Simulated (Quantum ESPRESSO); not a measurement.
# WC (Cmmm) in Quantum ESPRESSO: reference runs, part 2 of 2

Quantum ESPRESSO 7.5. Earlier steps stand in the parts before.

## 8. Single point, PBE, 15.27 Å³/atom

Input file pw.in:

```
&CONTROL
  calculation = 'scf'
  prefix = 'pwscf'
  outdir = './tmp'
  pseudo_dir = './pseudo'
  tprnfor = .true.
  tstress = .true.
  disk_io = 'nowf'
/
&SYSTEM
  ibrav = 0
  nat = 2
  ntyp = 2
  ecutwfc = 55
  ecutrho = 440
  nbnd = 15
  occupations = 'smearing'
  smearing = 'fd'
  degauss = 0.00367493
/
&ELECTRONS
  conv_thr = 4d-10
  electron_maxstep = 120
  mixing_beta = 0.5
/
ATOMIC_SPECIES
W    183.8400 W_pbe_v1.2.uspp.F.UPF
C     12.0110 C.pbe-n-kjpaw_psl.1.0.0.UPF
CELL_PARAMETERS angstrom
   1.6512096459   -2.1320650498    0.0000000000
   1.6512096459    2.1320650498    0.0000000000
   0.0000000000    0.0000000000    4.3379611443
ATOMIC_POSITIONS crystal
W      0.5000000000    0.5000000000    0.5000000000
C      0.0000000000    0.0000000000    0.0000000000
K_POINTS automatic
10 10 6 0 0 0
```

Potentials or basis: SSSP 1.3 efficiency PBE.

Command:

```bash
$ OMP_NUM_THREADS=1 pw.x -in pw.in > pw.out
```

pw.out:

```text
This program is part of the open-source Quantum ESPRESSO suite
     for quantum simulation of materials; please cite
         "P. Giannozzi et al., J. Phys.:Condens. Matter 21 395502 (2009);
         "P. Giannozzi et al., J. Phys.:Condens. Matter 29 465901 (2017);
         "P. Giannozzi et al., J. Chem. Phys. 152 154105 (2020);
     in publications or presentations arising from this work. More details at

     file C.pbe-n-kjpaw_psl.1.0.0.UPF: wavefunction(s)  2S 2P renormalized
     Message from routine setup:
     using ibrav=0 with symmetry is DISCOURAGED, use correct ibrav instead

     G-vector sticks info
     --------------------
     sticks:   dense  smooth     PW     G-vecs:    dense   smooth      PW
     Sum         871     429    139                32073    11303    2109

     Using Slab Decomposition

     bravais-lattice index     =            0
     lattice parameter (alat)  =       5.0960  a.u.
     unit-cell volume          =     206.1175 (a.u.)^3
     number of atoms/cell      =            2
     number of atomic types    =            2
     number of electrons       =        18.00
     number of Kohn-Sham states=           15
     kinetic-energy cutoff     =      55.0000  Ry
     charge density cutoff     =     440.0000  Ry
     scf convergence threshold =      4.0E-10
     mixing beta               =       0.5000
     number of iterations used =            8  plain     mixing
     Exchange-correlation= SLA  PW   PBX  PBC
                           (   1   4   3   4   0   0   0)

     celldm(1)=   5.096026  celldm(2)=   0.000000  celldm(3)=   0.000000
     celldm(4)=   0.000000  celldm(5)=   0.000000  celldm(6)=   0.000000

     crystal axes: (cart. coord. in units of alat)
[... 51 lines left out ...]

     Number of k-points >= 100: set verbosity='high' to print them.

     Dense  grid:    32073 G-vectors     FFT dimensions: (  36,  36,  60)

     Smooth grid:    11303 G-vectors     FFT dimensions: (  25,  25,  40)

     Initial potential from superposition of free atoms

     starting charge      17.8996, renormalised to      18.0000

     negative rho (up, down):  6.420E-02 0.000E+00
     Starting wfcs are   17 randomized atomic wfcs

     Self-consistent Calculation

     iteration #  1     ecut=    55.00 Ry     beta= 0.50
     Davidson diagonalization with overlap
     ethr =  1.00E-02,  avg # of iterations =  2.5

     negative rho (up, down):  6.549E-02 0.000E+00
[... 67 lines left out ...]
     iteration #  9     ecut=    55.00 Ry     beta= 0.50
     Davidson diagonalization with overlap
     ethr =  5.23E-11,  avg # of iterations =  2.0

     negative rho (up, down):  6.817E-02 0.000E+00

     End of self-consistent calculation

     Number of k-points >= 100: set verbosity='high' to print the bands.

     the Fermi energy is    13.3642 ev

!    total energy              =    -177.17432212 Ry
     estimated scf accuracy    <          1.8E-10 Ry
     smearing contrib. (-TS)   =      -0.00109565 Ry
     internal energy E=F+TS    =    -177.17322647 Ry

     The total energy is F=E-TS. E is the sum of the following terms:
     one-electron contribution =     -39.39074829 Ry
     hartree contribution      =      26.40200660 Ry
     xc contribution           =     -45.19535309 Ry
     ewald contribution        =    -112.79663566 Ry
     one-center paw contrib.   =      -6.19249602 Ry

     convergence has been achieved in   9 iterations

     negative rho (up, down):  6.817E-02 0.000E+00

     Forces acting on atoms (cartesian axes, Ry/au):

     atom    1 type  1   force =     0.00000000    0.00000000    0.00000000
     atom    2 type  2   force =     0.00000000    0.00000000    0.00000000

     Total force =     0.000000     Total SCF correction =     0.000000

     Computing stress (Cartesian axis) and pressure

     negative rho (up, down):  6.817E-02 0.000E+00
          total   stress  (Ry/bohr**3)                   (kbar)     P=     -334.81
  -0.00250510   0.00000000   0.00000000         -368.51        0.00        0.00
   0.00000000  -0.00039834   0.00000000            0.00      -58.60        0.00
   0.00000000   0.00000000  -0.00392448            0.00        0.00     -577.31

=------------------------------------------------------------------------------=
   JOB DONE.
=------------------------------------------------------------------------------=
```

Results:

- Free energy: -2410.5795 eV
- Pressure: -33.5 GPa
- Band gap on the k mesh: none (metal or under the smearing width)

Caveat: the cell as given lies far from equilibrium.

## 9. Single point, PBE, 15.57 Å³/atom

pw.in, as its differences from that of step 8:

```diff
@@ -29,5 +29,5 @@
 CELL_PARAMETERS angstrom
-   1.6512096459   -2.1320650498    0.0000000000
-   1.6512096459    2.1320650498    0.0000000000
-   0.0000000000    0.0000000000    4.3379611443
+   1.6619320869   -2.1459100160    0.0000000000
+   1.6619320869    2.1459100160    0.0000000000
+   0.0000000000    0.0000000000    4.3661305125
 ATOMIC_POSITIONS crystal
```

Potentials or basis: SSSP 1.3 efficiency PBE.

Command:

```bash
$ OMP_NUM_THREADS=1 pw.x -in pw.in > pw.out
```

It converged, with:

```yaml
Free_energy: -2410.4524 eV
Pressure: -34.6 GPa
Band_gap_on_the_k_mesh: none (metal or under the smearing width)
```

Caveat: the cell as given lies far from equilibrium.

## 10. Single point, PBE, 15.87 Å³/atom

pw.in, as its differences from that of step 9:

```diff
@@ -29,5 +29,5 @@
 CELL_PARAMETERS angstrom
-   1.6619320869   -2.1459100160    0.0000000000
-   1.6619320869    2.1459100160    0.0000000000
-   0.0000000000    0.0000000000    4.3661305125
+   1.6725179270   -2.1595786012    0.0000000000
+   1.6725179270    2.1595786012    0.0000000000
+   0.0000000000    0.0000000000    4.3939410108
 ATOMIC_POSITIONS crystal
```

Command:

```bash
$ OMP_NUM_THREADS=1 pw.x -in pw.in > pw.out
```

It converged, with:

| Quantity | Value |
| --- | --- |
| Free energy | -2410.3215 eV |
| Pressure | -35.6 GPa |
| Band gap on the k mesh | none (metal or under the smearing width) |

Caveat: the cell as given lies far from equilibrium.

## 11. Equation of state, PBE

Potentials or basis: SSSP 1.3 efficiency PBE.

This step only gathers the single runs of the series.

Results:

```yaml
Equilibrium_volume: outside the volumes run
```

Energy against volume, from the lowest point:
```
volume (Å³/atom)  energy (meV/atom)
          14.074               0.00
          14.373              51.89
          14.673             107.33
          14.972             165.88
          15.272             227.09
          15.571             290.60
          15.871             356.09
```

The run has no spin-orbit coupling, so splittings on W are missing.

## 12. Overview

```csv
task,cell,gap on the mesh (eV),pressure (GPa)
single point,as given,none,-32.2
single point,"atoms moved at random, drawn with an rms of 0.05 Å",none,-32.1
equation of state,as given,-,-
```

Alike in all rows: level PBE; potentials or basis SSSP 1.3 efficiency PBE; no spin polarisation; k mesh 10 × 10 × 6; cutoff (eV) 748; smearing fermi-dirac 0.05 eV.

Caveats: the pressure on the cell as given is tens of GPa (some runs); the cell as given lies far from equilibrium (some runs).

Total energies depend on the potentials used, so only differences within one code and one set of settings carry meaning.
